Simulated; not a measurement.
# Te chain started as a zigzag under tension and compression

Aim: how do moment and conductance of the Te chain started as a zigzag follow its length?

Method: DFT PBE, plane waves, PAW; relaxation of a chain's period, in the first sound run; inputs show where later runs differ.

## Step 1: Starting point

The cell holds 2 atoms: 2 Te. Its edges and angles: a = 9.000 Å, b = 7.500 Å, c = 4.630 Å, α = 90.0°, β = 90.0°, γ = 90.0°. Vacuum lies along a and b. The structure's axis is c.

## Step 2: Relaxation of atoms and period

Band widths follow the bond lengths, so the chain is relaxed first. The atoms and the third cell vector are free; the box across stays fixed as vacuum. Moments are seeded so that a magnetic state can form if it lies lower. A Fermi-Dirac smearing is set since the result may be a metal. The pressure printed is a third of the stress's trace over the whole box, vacuum included; only the stress along the axis is relaxed.

Contents of input.yaml:

```yaml
crystal:
  lattice:
    - [9.0, 0.0, 0.0]
    - [0.0, 7.5, 0.0]
    - [0.0, 0.0, 4.630177177]
  atoms:
    - { symbol: Te, position: [0.431613642, 0.5, 0.0], spin: 0.3 }
    - { symbol: Te, position: [0.568386358, 0.5, 0.5], spin: 0.3 }
magnetization:
  spin_polarized: true
kpoints:
  mp_grid: { grid: [1, 1, 18] }
scf:
  occupations: { method: fermi_dirac, width: 0.05 }
hamiltonian:
  xc: pbe
relax:
  cell: { fix: [a, b, alpha, beta, gamma] }
  max_steps: 60
```

Launch:

```console
dft run input.yaml --threads 4 --pin off --max-ram 8192MiB --backend cpu --events-out ev --progress --plain --runs-dir out
```

Numbers of over 12 decimals in the logs are rounded to 6 here.

The log of the run:

```text
Engine: dft, aarch64-unknown-linux-gnu
Pseudopotentials: kind: paw
Pseudopotential: Te, paw, valence charge 16, recommended cutoff 420 eV (normal), Te.paw
Functional definition: PBE
  parameter kappa = 0.804
  parameter beta = 0.066725
  exchange = pbe_x(kappa = kappa, mu = beta*pi^2/3)
  correlation = pbe_c(beta = beta)
Crystal: 2 atoms, lattice volume = 312.537 Å³
Basis set: ecut = 420 eV, 6109 PW (Γ), exchange–correlation on 128×108×64 points (8 copies of the dense FFT grid, shifted against one another)
Bands: 21, of which v1, the nominal top of the filled ones, is band 16 counted from 1 (15 counted from 0)
Symmetry: 8 space group operations
Space group: Pmma (ITA 51), of the structure as read, at distance tolerance 6.8e-5 Å
Magnetic group: BNS 51.289 (UNI 387), of the structure as read, at distance tolerance 6.8e-5 Å
k-points: 10 of 18
Non-local potential: Te, projectors of the file, l = 0: 2, l = 1: 2, l = 2: 2, l = 3: 2
PAW form: soft (Blöchl's): semilocal exchange-correlation on the pseudo side does not see the compensation charge
PAW one-centre angular grid: Te, 590 points (default); XC on 64 Gauss nodes
Initial density: superposition of atomic densities (neutral atoms: chi_scale 0, normalization atom)
Starting moments: Σ|m| = 0.6 μB on 2 of 2 sites
Initial wavefunctions: pseudopotential atomic-orbital guess
Functional: x = pbe(κ = 0.804, μ = 0.219515), c = pbe(β = 0.066725)
iter 1 solved again at ethr=3.28e-4 eV; its pass at ethr=3.10e-3 eV (dr2=1.05e-1 eV) is discarded
SCF iter   1: F=—  HF=-13958.927553 eV  |F-HF|=—  |Δ(HF+E_count)|=         —  Δρ=7.22e-3 (↑7.22e-3 ↓7.01e-3)  dr2=1.07e-1  dr2_m=1.16e-1  M=0.089 μB ∫|m|=0.089 μB  β_m=0.30  ethr=3.28e-4  ⟨swp⟩=1.1  Hψ=3040  notcnv=0
preconditioner: auto → LDOS  [metal: Δε(μ)=0.013 eV  Ē_g=7.848 eV  σ=0.050 eV  W_gap=0.07  n_scr=38 (ndim 8)  ℏωp=6.7 eV  f_vac=0.670  D(μ)=1.71/eV (n_scr^D=4)]
spin=Collinear: LDOS preconditioning applied to the charge; magnetization (m = ρ↑ − ρ↓) channel mixes plain (no charge-response kernel on spin).
SCF iter   2: F=—  HF=-13958.928228 eV  |F-HF|=—  |Δ(HF+E_count)|=   6.75e-4  Δρ=5.08e-3 (↑5.08e-3 ↓4.97e-3)  dr2=5.48e-2  dr2_m=5.77e-2  M=0.075 μB ∫|m|=0.075 μB  β_m=0.30  ethr=3.28e-4  ⟨swp⟩=2.0  Hψ=481  notcnv=0
SCF iter   3: F=—  HF=-13958.924881 eV  |F-HF|=—  |Δ(HF+E_count)|=   3.35e-3  Δρ=3.23e-3 (↑3.15e-3 ↓3.23e-3)  dr2=1.43e-3  dr2_m=2.88e-2  M=0.066 μB ∫|m|=0.066 μB  β_m=0.30  ethr=1.71e-4  ⟨swp⟩=2.6  Hψ=603  notcnv=0
SCF iter   4: F=—  HF=-13958.928258 eV  |F-HF|=—  |Δ(HF+E_count)|=   3.38e-3  Δρ=2.28e-3 (↑2.23e-3 ↓2.28e-3)  dr2=3.82e-4  dr2_m=1.44e-2  M=0.055 μB ∫|m|=0.055 μB  β_m=0.30  ethr=4.46e-6  ⟨swp⟩=2.0  Hψ=631  notcnv=0
SCF iter   5: F=—  HF=-13958.929978 eV  |F-HF|=—  |Δ(HF+E_count)|=   1.72e-3  Δρ=1.60e-3 (↑1.59e-3 ↓1.60e-3)  dr2=3.91e-5  dr2_m=7.27e-3  M=0.046 μB ∫|m|=0.046 μB  β_m=0.30  ethr=1.20e-6  ⟨swp⟩=2.0  Hψ=625  notcnv=0
SCF iter   6: F=—  HF=-13958.930720 eV  |F-HF|=—  |Δ(HF+E_count)|=   7.42e-4  Δρ=1.14e-3 (↑1.13e-3 ↓1.14e-3)  dr2=8.04e-6  dr2_m=3.68e-3  M=0.038 μB ∫|m|=0.039 μB  β_m=0.30  ethr=1.22e-7  ⟨swp⟩=3.0  Hψ=803  notcnv=0
SCF iter   7: F=—  HF=-13958.931116 eV  |F-HF|=—  |Δ(HF+E_count)|=   3.95e-4  Δρ=8.08e-4 (↑8.08e-4 ↓8.08e-4)  dr2=1.57e-6  dr2_m=1.87e-3  M=0.032 μB ∫|m|=0.033 μB  β_m=0.30  ethr=2.51e-8  ⟨swp⟩=2.0  Hψ=542  notcnv=0
Mixer restart at iter 7: flushing history
spin-set hold released at iteration 7 (site moments contracting): the magnetisation degrees of freedom join the quasi-Newton model from the next iteration; the mixer history was flushed
SCF iter   8: F=—  HF=-13958.931336 eV  |F-HF|=—  |Δ(HF+E_count)|=   2.20e-4  Δρ=5.78e-4 (↑5.78e-4 ↓5.78e-4)  dr2=8.79e-7  dr2_m=9.57e-4  M=0.027 μB ∫|m|=0.027 μB  β_m=0.65  ethr=4.90e-9  ⟨swp⟩=2.0  Hψ=546  notcnv=0
SCF iter   9: F=—  HF=-13958.931647 eV  |F-HF|=—  |Δ(HF+E_count)|=   3.11e-4  Δρ=5.32e-5 (↑5.17e-5 ↓5.32e-5)  dr2=2.63e-8  dr2_m=7.87e-6  M=0.010 μB ∫|m|=0.010 μB  β_m=0.82  ethr=2.75e-9  ⟨swp⟩=3.0  Hψ=872  notcnv=0
SCF iter  10: F=—  HF=-13958.931679 eV  |F-HF|=—  |Δ(HF+E_count)|=   3.22e-5  Δρ=2.74e-5 (↑2.70e-5 ↓2.74e-5)  dr2=5.23e-9  dr2_m=2.12e-6  M=0.005 μB ∫|m|=0.005 μB  β_m=0.91  ethr=8.21e-11  ⟨swp⟩=6.0  Hψ=1662  notcnv=0
SCF iter  11: F=—  HF=-13958.931687 eV  |F-HF|=—  |Δ(HF+E_count)|=   7.75e-6  Δρ=2.36e-6 (↑2.11e-6 ↓2.36e-6)  dr2=2.07e-9  dr2_m=1.38e-8  M=0.000 μB ∫|m|=0.000 μB  β_m=0.96  ethr=1.63e-11  ⟨swp⟩=6.0  Hψ=1696  notcnv=0
SCF iter  12: F=—  HF=-13958.931687 eV  |F-HF|=—  |Δ(HF+E_count)|=   6.05e-8  Δρ=5.51e-7 (↑5.51e-7 ↓4.36e-7)  dr2=9.28e-10  dr2_m=4.24e-10  M=0.000 μB ∫|m|=0.000 μB  β_m=0.91  ethr=6.45e-12  ⟨swp⟩=4.2  Hψ=1271  notcnv=0
SCF iter  13: F=—  HF=-13958.931687 eV  |F-HF|=—  |Δ(HF+E_count)|=   1.18e-9  Δρ=2.61e-7 (↑2.61e-7 ↓1.57e-7)  dr2=2.39e-10  dr2_m=8.10e-11  M=0.000 μB ∫|m|=0.000 μB  β_m=0.88  ethr=2.90e-12  ⟨swp⟩=3.2  Hψ=1126  notcnv=0
SCF iter  14: F=-13958.931687 eV  HF=-13958.931687 eV  |F-HF|=3.64e-12  |Δ(HF+E_count)|=  1.78e-10  Δρ=1.19e-7 (↑4.22e-8 ↓1.19e-7)  dr2=4.45e-11  dr2_m=1.62e-11  M=0.000 μB ∫|m|=0.000 μB  ethr=1.00e-12  ⟨swp⟩=3.0  Hψ=923  notcnv=0
WARN: the starting moments were not kept: the SCF closed with an absolute magnetisation of 1.1e-5 μB, where they sum to 0.6 μB in size (2 sites). That is at most 0.1 of that sum. Measured as dr2_m measures the in/out step, that magnetisation stands 9.3e-12 eV from none, at or under the dr2_threshold of 1.0e-7 eV: it is no larger than a step whose dr2_m would equal this threshold. The system may hold no moment; this S [...]
SCF 1 converged in 14 iterations: F = -13958.931687 eV  dr2 = 4.45e-11
  greatest PAW one-centre occupation: 0.998 electrons in one spin orbital (limit 2), on the Te atom at site 1 (counted from 0), in its partial waves of l = 2
relax step   1: F+E_penalty+E_count = -13958.93168663 eV  Δ(F+E_penalty+E_count) = +0.000e0 eV  max|allowed force component| = 1.786e0 eV/Å  Δτ_max = 0.0000 Å  P = +1.508 GPa  Ω = 312.537 Å³  fix = [a, b, alpha, beta, gamma]  reactions: a +1.121, b +0.147 GPa  (14 SCF iters, dr2 threshold 1.00e-7 eV, accepted)
Crystal: 2 atoms, lattice volume = 316.959 Å³
Basis set: ecut = 420 eV, 6185 PW (Γ), exchange–correlation on 128×108×64 points (8 copies of the dense FFT grid, shifted against one another)
Initial density: handed on by an earlier stage of this run
Starting moments: Σ|m| = 0.6 μB on 2 of 2 sites; this step starts from the density that it was given
Initial wavefunctions: those handed on with the density
[...]
relax step   4: F+E_penalty+E_count = -13959.17282788 eV  Δ(F+E_penalty+E_count) = -2.262e-2 eV  max|allowed force component| = 1.898e-1 eV/Å  Δτ_max = 0.0418 Å  P = +0.084 GPa  Ω = 322.231 Å³  energy of the carried Pulay correction = -3.233e-4 eV  fix = [a, b, alpha, beta, gamma]  reactions: a +0.134, b +0.161 GPa  (8 SCF iters, dr2 threshold 2.00e-7 eV, accepted)
[...]
relax step   5: F+E_penalty+E_count = -13959.14203009 eV  Δ(F+E_penalty+E_count) = +3.080e-2 eV  max|allowed force component| = 2.080e-1 eV/Å  Δτ_max = 0.0975 Å  P = +0.084 GPa  Ω = 306.810 Å³  energy of the carried Pulay correction = +1.958e-4 eV  fix = [a, b, alpha, beta, gamma]  (11 SCF iters, dr2 threshold 2.00e-7 eV, rejected (line search))
[...]
relax step   6: F+E_penalty+E_count = -13959.17747063 eV  Δ(F+E_penalty+E_count) = -4.643e-3 eV  max|allowed force component| = 1.415e-1 eV/Å  Δτ_max = 0.0452 Å  P = +0.051 GPa  Ω = 315.959 Å³  energy of the carried Pulay correction = -1.153e-4 eV  fix = [a, b, alpha, beta, gamma]  reactions: a -0.102, b +0.168 GPa  (9 SCF iters, accepted)
[...]
relax step   7: F+E_penalty+E_count = -13959.17997039 eV  Δ(F+E_penalty+E_count) = -2.500e-3 eV  max|allowed force component| = 3.608e-2 eV/Å  Δτ_max = 0.0207 Å  P = +0.052 GPa  Ω = 319.042 Å³  energy of the carried Pulay correction = -2.181e-4 eV  fix = [a, b, alpha, beta, gamma]  reactions: a +0.029, b +0.165 GPa  (6 SCF iters, dr2 threshold 2.00e-7 eV, accepted)
[...]
relax step   8: F+E_penalty+E_count = -13959.18027477 eV  Δ(F+E_penalty+E_count) = -3.044e-4 eV  max|allowed force component| = 2.882e-3 eV/Å  Δτ_max = 0.0049 Å  P = +0.053 GPa  Ω = 318.275 Å³  energy of the carried Pulay correction = -1.926e-4 eV  fix = [a, b, alpha, beta, gamma]  reactions: a +0.001, b +0.166 GPa  (6 SCF iters, dr2 threshold 8.13e-8 eV, accepted)
Initial wavefunctions: pseudopotential atomic-orbital guess (no wavefunctions were taken with the density)
iter 1 solved again at ethr=1.03e-6 eV; its pass at ethr=3.10e-3 eV (dr2=3.30e-4 eV) is discarded
SCF iter   1: F=—  HF=-13959.177855 eV  |F-HF|=—  |Δ(HF+E_count)|=         —  Δρ=4.65e-5 (↑4.65e-5 ↓4.65e-5)  dr2=6.39e-7  dr2_m=4.77e-12  M=0.000 μB ∫|m|=0.000 μB  β_m=0.30  ethr=1.03e-6  ⟨swp⟩=3.0  Hψ=3402  notcnv=0
eigensolver tolerance schedule: the retry pair's looser diagonalisation over-reported the residual by 514.55 of it (diagonalisation noise at 0.21 of the residual, at the tolerance the schedule requests for it); recorded, not acted on — ethr = c·dr2/N_el stays at c = 1.0e-1
preconditioner: auto → Resta (q_TF=auto, 1.860 Å⁻¹)  ε∞=1.7  [insulator: Δε(μ)=0.186 eV  Ē_g=8.757 eV  σ=0.050 eV  W_gap=0.73  n_scr=38 (ndim 8)  ℏωp=7.2 eV  f_vac=0.673  D(μ)=1.14/eV (n_scr^D=2)  ε∞_Penn≈1.7  vacuum switching on, ρ_ref=5.6e-3 e/Å³]
spin=Collinear: Resta preconditioning applied to the charge; magnetization (m = ρ↑ − ρ↓) channel mixes plain (no charge-response kernel on spin).
SCF iter   2: F=—  HF=-13959.179071 eV  |F-HF|=—  |Δ(HF+E_count)|=   1.22e-3  Δρ=3.25e-5 (↑3.25e-5 ↓3.25e-5)  dr2=3.03e-7  dr2_m=2.89e-12  M=0.000 μB ∫|m|=0.000 μB  β_m=0.61  ethr=2.00e-9  ⟨swp⟩=3.1  Hψ=785  notcnv=0
SCF iter   3: F=—  HF=-13959.180490 eV  |F-HF|=—  |Δ(HF+E_count)|=   1.42e-3  Δρ=2.64e-6 (↑2.64e-6 ↓2.64e-6)  dr2=2.57e-8  dr2_m=3.29e-13  M=0.000 μB ∫|m|=0.000 μB  β_m=0.55  ethr=9.46e-10  ⟨swp⟩=4.0  Hψ=968  notcnv=0
SCF iter   4: F=—  HF=-13959.180500 eV  |F-HF|=—  |Δ(HF+E_count)|=   1.03e-5  Δρ=1.12e-6 (↑1.12e-6 ↓1.12e-6)  dr2=6.49e-9  dr2_m=1.85e-13  M=0.000 μB ∫|m|=0.000 μB  β_m=0.78  ethr=8.02e-11  ⟨swp⟩=2.7  Hψ=568  notcnv=0
SCF iter   5: F=—  HF=-13959.180503 eV  |F-HF|=—  |Δ(HF+E_count)|=   3.32e-6  Δρ=9.54e-8 (↑9.54e-8 ↓9.41e-8)  dr2=1.93e-10  dr2_m=3.77e-14  M=0.000 μB ∫|m|=0.000 μB  β_m=0.79  ethr=2.03e-11  ⟨swp⟩=3.2  Hψ=795  notcnv=0
SCF iter   6: F=—  HF=-13959.180487 eV  |F-HF|=—  |Δ(HF+E_count)|=   1.68e-5  Δρ=1.48e-7 (↑1.48e-7 ↓1.48e-7)  dr2=5.17e-10  dr2_m=1.17e-14  M=0.000 μB ∫|m|=0.000 μB  β_m=0.79  ethr=1.00e-12  ⟨swp⟩=4.0  Hψ=941  notcnv=0
SCF iter   7: F=—  HF=-13959.180487 eV  |F-HF|=—  |Δ(HF+E_count)|=   2.68e-9  Δρ=1.22e-7 (↑1.22e-7 ↓1.21e-7)  dr2=3.49e-10  dr2_m=9.74e-15  M=0.000 μB ∫|m|=0.000 μB  β_m=0.90  ethr=1.00e-12  ⟨swp⟩=1.5  Hψ=438  notcnv=0
SCF iter   8: F=-13959.180487 eV  HF=-13959.180487 eV  |F-HF|=8.00e-11  |Δ(HF+E_count)|=   1.72e-9  Δρ=2.37e-8 (↑2.37e-8 ↓2.34e-8)  dr2=7.32e-12  dr2_m=5.77e-15  M=0.000 μB ∫|m|=0.000 μB  ethr=1.00e-12  ⟨swp⟩=5.1  Hψ=1879  notcnv=0
the starting moments were not kept: the SCF closed with an absolute magnetisation of 6.4e-8 μB, where they sum to 0.6 μB in size (2 sites). That is at most 0.1 of that sum. Measured as dr2_m measures the in/out step, that magnetisation stands 4.1e-16 eV from none, at or under the dr2_threshold of 2.0e-11 eV: it is no larger than a step whose dr2_m would equal this threshold.
SCF 9 converged in 8 iterations: F = -13959.180487 eV  dr2 = 7.32e-12
relax step   9: F+E_penalty+E_count = -13959.18048663 eV  Δ(F+E_penalty+E_count) = -2.119e-4 eV  max|allowed force component| = 2.950e-3 eV/Å  Δτ_max = 0.0000 Å  P = +0.053 GPa  Ω = 318.275 Å³  fix = [a, b, alpha, beta, gamma]  reactions: a +0.001, b +0.165 GPa  stress off target by 7.32e-3 GPa on what of the cell is left free  SCF on the basis re-selected at this cell (its energy is not comparable with the rows above)  (8 SCF iters)
basis re-selected at this cell: Δ(F+E_penalty+E_count) = -2.119e-4 eV, ΔP = -0.000 GPa vs the last step (what re-selecting the basis moved, of the pressure what is left beyond the Pulay correction that the steps carried, after the strain that the cell walked since its last selection, with what the two solves' SCF thresholds leave and, on support functions, any second-order correction that the steps lacked; it is no m [...]
SCF converged after 8 iterations
Magnetization: 0.0000 μB (16.0000 up, 16.0000 down)
Absolute magnetization: 0.0000 μB (∫|ρ↑−ρ↓|, with the PAW one-centre terms)
Spin contamination: 0.0000 ħ² per cell (⟨S²⟩ above its minimum at these occupations)
Per-site moments (μB) at R_I (Å): [(1.4018944799069973e-8, 1.141979), (1.4018944735727464e-8, 1.141979)]
Free energy (F): -13959.180487 eV
Harris-Foulkes:  -13959.180487 eV  (|F-HF|=8.00e-11)
Internal energy: -13959.170086 eV  (E = F + TS)
E sigma→0 (E₀):  -13959.175286 eV
Entropy (-TS):   -0.010401 eV (-5.200 meV/atom)
Fermi energy:    -1.924461 eV
--- Per-component energies (eV) ---
  E_band       = -861.545848
  E_kinetic    = 358.886793
  E_local      = -6703.527986  (includes V_loc(G=0)·N_el)
  E_nonlocal   = -620.515032
  E_hartree    = 3534.213667
  E_xc         = -246.461399
  E_vxc        = -205.161796  (∫ρ·V_xc dr)
  E_paw        = -9324.474528  (= ΣΔE_a)
  E_vpaw       = -759.654543  (= ΣTr[D̂ρ^β])
  E_aug_tail   = -0.000381  (compensation charges beyond the density's cutoff)
  E_ewald      = -957.291221
  E_smearing   = -0.010401  (= −TS)
  E_closure    = -0.000000  (closes the sum)
  Σ components = -13959.180487   (vs F -13959.180487, Δ=0.00e0)
--- Forces (eV/Å), atoms counted from 1 ---
  atom   1  Te     0.00294953    -0.00000000    -0.00000000
  atom   2  Te    -0.00294953     0.00000000     0.00000000
  max |Σ_I F_I| component: 3.03e-28 eV/Å
--- Stress (GPa, compression-positive) ---
        0.000802       0.000000       0.000000
        0.000000       0.165107      -0.000000
        0.000000      -0.000000      -0.007316
  P = ⅓ Tr σ = 0.0529 GPa (0.529 kbar)
--- Relaxed structure (8 steps of the walk, 7 accepted, 1 SCFs on fresh bases) ---
  F+E_penalty+E_count = -13959.18048663 eV   max|allowed force component| = 2.950e-3 eV/Å   (the final SCF, on the basis selected at the relaxed cell)
  cell:  # Å, volume = 318.2745 Å³
    - [9.0, 0, 0]
    - [0, 7.5, 0]
    - [0, 0, 4.715178]
  atoms:
    - { symbol: Te, position: [0.419378, 0.5, 1.3202879973083208e-18] }
    - { symbol: Te, position: [0.580622, 0.5, 0.5] }
```

It took 53 s on 4 threads of Arm Neoverse V2, shared host; peak memory 0.63 GiB; 96 s of CPU time.

Step by step:

| step | energy less that of the first step (eV) | largest force component (eV/Å) | pressure (GPa) | volume (Å³) |
| --- | --- | --- | --- | --- |
| 1 | 0.0000 | 1.7860 | 1.51 | 312.54 |
| 2 | -0.1680 | 0.8635 | -0.48 | 316.96 |
| 3 | -0.2185 | 0.1678 | 0.00 | 330.44 |
| 4 | -0.2411 | 0.1898 | 0.08 | 322.23 |
| 5 | -0.2103 | 0.2080 | 0.08 | 306.81 |
| 6 | -0.2458 | 0.1415 | 0.05 | 315.96 |
| 7 | -0.2483 | 0.0361 | 0.05 | 319.04 |
| 8 | -0.2486 | 0.0029 | 0.05 | 318.27 |
| 9* | -0.2488 | 0.0029 | 0.05 | 318.27 |

Relaxation steps marked * repeat the geometry before them on a plane-wave basis chosen anew for their cell, so energy and pressure can jump there. Relaxation step 5 was tried and not accepted.

Forces are held to the 8 operations that the run works with; a distortion that breaks them can't arise in this run.

| cell as run | before | after | change |
| --- | --- | --- | --- |
| c (Å) | 4.630 | 4.715 | +1.8 % |

The atoms that moved most (Å, along periodic axes as changes of fractional coordinates times the final cell, across vacuum about the mean position):

```csv
atom,dx,dy,dz,length
Te1,-0.110,0.000,0.000,0.110
Te2,0.110,0.000,0.000,0.110
```

Final coordinates:

```xyz
2
Lattice="9.0000 0.0000 0.0000 0.0000 7.5000 0.0000 0.0000 0.0000 4.7152" Properties=species:S:1:pos:R:3
Te    3.7744    3.7500    0.0000
Te    5.2256    3.7500    2.3576
```

This step gave:

```yaml
energy_at_zero_smearing: -13959.1753 eV
cell_length_along_the_wire: 4.715 Å
```

The cell's length comes to 4.715 Å with no moment.

[end of part 1 of 4]

[Logs are printed without paths, hosts, clocks, repeated set-up lines and the standing remarks that a program may print on its own settings, such as how far it seeks lower states.]

[Hosts, paths, dates, database ids (printed as entryN), source tags and the programs' standing remarks are cut or masked in the printed files.]
